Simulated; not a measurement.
## A trial form of Ru2Pt

The calculation used DFT PBE, scalar-relativistic, plane waves, PAW. Cutoff 420 eV, Gaussian smearing, Γ-centred meshes. Cell and atoms relax first on a coarse mesh, the cell is then made exact in the group found at 0.06 to 0.08 Å, and last on a converged mesh; the steps can't lower the symmetry of their start. No spin polarisation.

This trial cell of Ru2Pt was written down by chemical analogy (I4/mmm, No. 139). Its size is a guess.

```xyz
3
Lattice="-1.3400 1.3400 5.6850 1.3400 -1.3400 5.6850 1.3400 1.3400 -5.6850" Properties=species:S:1:pos:R:3 pbc="T T T"
Ru    0.0000    0.0000    3.7896
Ru    0.0000    0.0000    7.5804
Pt    0.0000    0.0000    0.0000
```

Energies over the elements count from the elements' standard structures at the same level, with no fitted energy shifts.

Problem. What does it relax into?

Solution. The symmetry stays I4/mmm (No. 139). The volume per atom grows by 5.8 %, from 13.6 to 14.4 Å³. The shortest distance goes from 2.68 Å (Ru–Pt, Pt–Pt and Ru–Ru) to 2.60 Å (Ru–Ru). Conventional cell: a = 2.722 Å, c = 11.660 Å. Ru is surrounded by 8 Ru at 2.60–2.72 Å and 4 Pt at 2.80 Å; Pt has 4 Pt at 2.72 Å and 8 Ru at 2.80 Å.

```cif
data_structure
_symmetry_space_group_name_H-M 'I4/mmm'
_symmetry_Int_Tables_number 139
_cell_length_a 2.7223
_cell_length_b 2.7223
_cell_length_c 11.6603
_cell_angle_alpha 90.000
_cell_angle_beta 90.000
_cell_angle_gamma 90.000
_cell_volume 86.41
loop_
_atom_site_label
_atom_site_type_symbol
_atom_site_symmetry_multiplicity
_atom_site_Wyckoff_symbol
_atom_site_fract_x
_atom_site_fract_y
_atom_site_fract_z
_atom_site_occupancy
Ru1 Ru 4 e 0.00000 0.00000 0.32504 1
Pt1 Pt 2 a 0.00000 0.00000 0.00000 1
```

Problem. Give its energy and gap.

Solution.

| Property | Result |
| --- | --- |
| Formation energy | −0.01 eV/atom |
| Gap on the 18×18×18 mesh of the 3-atom cell | 0 eV (a metal) |

The formation energy is too near zero to say whether this cell lies below the elements.

The last run used Gaussian smearing of 0.10 eV. For metals, differences of a few meV/atom aren't resolved. These runs have no spin–orbit coupling, which can matter for Pt. A later test with randomly moved atoms came back to the same energy, though modes that don't fit the test's cell weren't probed.

Wall times with 3 atoms in the input, where recorded: PBE single point, 4.3 s; PBE cell relaxation (2 runs), 9.2 to 39 s each. They ran on one thread of AMD EPYC 9R45 (Zen 5). Launch command: `dft run input.yaml --threads 1 --pin off --max-ram 2560MiB --backend cpu --events-out ev --progress --plain --runs-dir out`. This isn't a like-for-like benchmark. The hosts were shared, and the program was a development build.
